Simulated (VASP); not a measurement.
## Si49H20: single point with rev-vdW-DF2

Slab: Si49H20, a slab with vacuum.

```
Si H
1.0
     7.68059    7.68059    0.00000
    -7.68059    7.68059    0.00000
     0.00000    0.00000   23.42765
Si H
49 20
Cartesian
  2.8664 7.6806 9.5936
  1.0261 11.4917 9.5960
  -6.8918 7.6814 10.0598
  1.0269 3.8687 9.5983
  3.2589 11.5462 10.2683
  -4.4893 7.6798 10.0013
  3.2596 3.8142 10.2683
  0.6267 7.6806 10.2965
  3.7374 9.7144 8.8393
  0.1052 13.4848 8.8111
  0.1060 1.8771 8.8088
  0.0991 5.8749 8.8533
  -3.9570 5.7082 8.8252
  -3.9570 9.6530 8.8275
  3.7366 5.6460 8.8393
  0.0998 9.4855 8.8510
  5.7512 9.6023 7.5929
  -5.7320 5.7766 7.3094
  -5.7297 9.5838 7.3094
  1.9148 5.7581 7.3188
  -1.9248 5.7589 7.6116
  -1.9248 9.6023 7.6116
  5.7512 5.7589 7.5929
  1.9140 9.6023 7.3188
  5.7374 7.6806 6.1966
  1.9347 11.5278 6.0162
  -5.7727 7.6806 5.9881
  1.9347 3.8334 6.0186
  -1.8940 3.8434 6.1990
  -1.9401 7.6806 6.2083
  -1.8956 11.5178 6.1990
  1.8933 7.6798 6.0092
  3.8557 7.6806 4.7441
  -0.0184 11.5224 4.7441
  7.6222 7.6806 4.7441
  -0.0184 3.8388 4.7441
  -3.7888 3.8426 4.7511
  -3.8111 7.6806 4.7371
  -3.7896 11.5194 4.7511
  -0.0614 7.6806 4.7464
  3.8403 9.6007 3.4087
  0.0000 13.4410 3.4087
  0.0000 1.9201 3.4087
  0.0000 5.7604 3.4087
  -3.8403 5.7604 3.4087
  -3.8403 9.6007 3.4087
  3.8403 5.7604 3.4087
  0.0000 9.6007 3.4087
  -3.5031 7.6737 12.1215
  5.0170 9.6007 2.4997
  2.6636 9.6007 2.4997
  1.1767 13.4410 2.4997
  -1.1767 13.4410 2.4997
  1.1767 1.9201 2.4997
  -1.1767 1.9201 2.4997
  1.1767 5.7604 2.4997
  -1.1767 5.7604 2.4997
  -2.6636 5.7604 2.4997
  -5.0170 5.7604 2.4997
  -2.6636 9.6007 2.4997
  -5.0170 9.6007 2.4997
  5.0170 5.7604 2.4997
  2.6636 5.7604 2.4997
  1.1767 9.6007 2.4997
  -1.1767 9.6007 2.4997
  -3.8603 8.9064 12.8899
  -3.8925 6.4655 12.9110
  -2.0177 7.6537 11.8919
  -7.4648 7.6844 11.4467
```

The cell was built by a generator and needn't be a form met in nature.

| Property | Result |
| --- | --- |
| Program | VASP 6.6.1 |
| Task | single point |
| Functional | rev-vdW-DF2 |
| Potentials or basis | VASP PAW PBE potentials, release 64 (Si, H) |
| Cutoff | 400 eV |
| k mesh | 1 × 1 × 1 |
| Occupations | gaussian, width 0.03 eV |
| Spin | no spin polarisation |

```yaml
Largest_force: 0.367 eV/Å
Band_gap_on_the_k_mesh: 0.51 eV, direct
```

Forces in eV/Å, atoms in the order of the input:
```
Si  -0.052 -0.003 -0.029
Si   0.054 -0.001 -0.029
Si  -0.035  0.003  0.042
Si   0.044  0.007 -0.039
Si  -0.012  0.001  0.074
Si   0.013 -0.007  0.050
Si  -0.012  0.010  0.086
Si   0.053  0.004  0.086
Si  -0.022 -0.037  0.053
Si  -0.001 -0.046  0.047
Si   0.006  0.041  0.056
Si   0.011 -0.043  0.042
Si   0.001 -0.016  0.044
Si   0.018  0.004  0.033
Si  -0.010  0.042  0.054
Si  -0.003  0.038  0.056
Si   0.002 -0.002  0.008
Si  -0.023 -0.042  0.043
Si  -0.033  0.043  0.047
Si  -0.012 -0.005  0.124
Si   0.008  0.003  0.023
Si  -0.001 -0.004  0.025
Si  -0.001  0.002  0.015
Si   0.010  0.011  0.104
Si  -0.010  0.000  0.003
Si  -0.004  0.008 -0.007
Si   0.009 -0.004 -0.020
Si  -0.005 -0.017 -0.036
Si  -0.008 -0.005 -0.014
Si  -0.011  0.000 -0.022
Si   0.009  0.006 -0.016
Si   0.012  0.006 -0.040
Si   0.001  0.000 -0.003
Si  -0.015 -0.010 -0.027
Si  -0.002  0.001 -0.026
Si   0.000  0.008 -0.024
Si   0.010 -0.003 -0.004
Si   0.014 -0.001 -0.002
Si   0.005 -0.007 -0.002
Si  -0.002 -0.001 -0.005
Si   0.292  0.028 -0.111
Si  -0.324 -0.016 -0.164
Si  -0.325  0.015 -0.164
Si  -0.301 -0.008 -0.138
Si   0.327 -0.008 -0.166
Si   0.326  0.013 -0.162
Si   0.292 -0.023 -0.114
Si  -0.301  0.009 -0.139
Si   0.001  0.025  0.057
H   -0.323 -0.020 -0.027
H    0.297  0.022  0.064
H   -0.298  0.031  0.067
H    0.327 -0.024 -0.034
H   -0.298 -0.031  0.067
H    0.327  0.025 -0.034
H   -0.297  0.026  0.064
H    0.334 -0.031 -0.025
H   -0.336  0.009 -0.037
H    0.300 -0.021  0.061
H   -0.336 -0.009 -0.037
H    0.300  0.020  0.060
H   -0.323  0.019 -0.026
H    0.297 -0.021  0.064
H   -0.298 -0.027  0.064
H    0.334  0.030 -0.025
H    0.002 -0.005  0.004
H   -0.003 -0.010  0.002
H    0.011 -0.002  0.007
H   -0.014 -0.003  0.051
```

Levels at points of the mesh, in eV from the valence-band top:
```tsv
k point	band 105	band 106	band 107	band 108	band 109	band 110	band 111	band 112
(0.00, 0.00, 0.00)	-0.35	-0.28	-0.13	0.00	0.51	1.14	1.22	1.27
```

It took 5.3 min on 8 MPI ranks on Intel(R) Xeon(R) Platinum 8488C (Sapphire Rapids), on a shared host, peak memory 0.85 GiB a rank.

Caveat: the PAW data sets were made with another functional, which shifts forces and pressure a little.
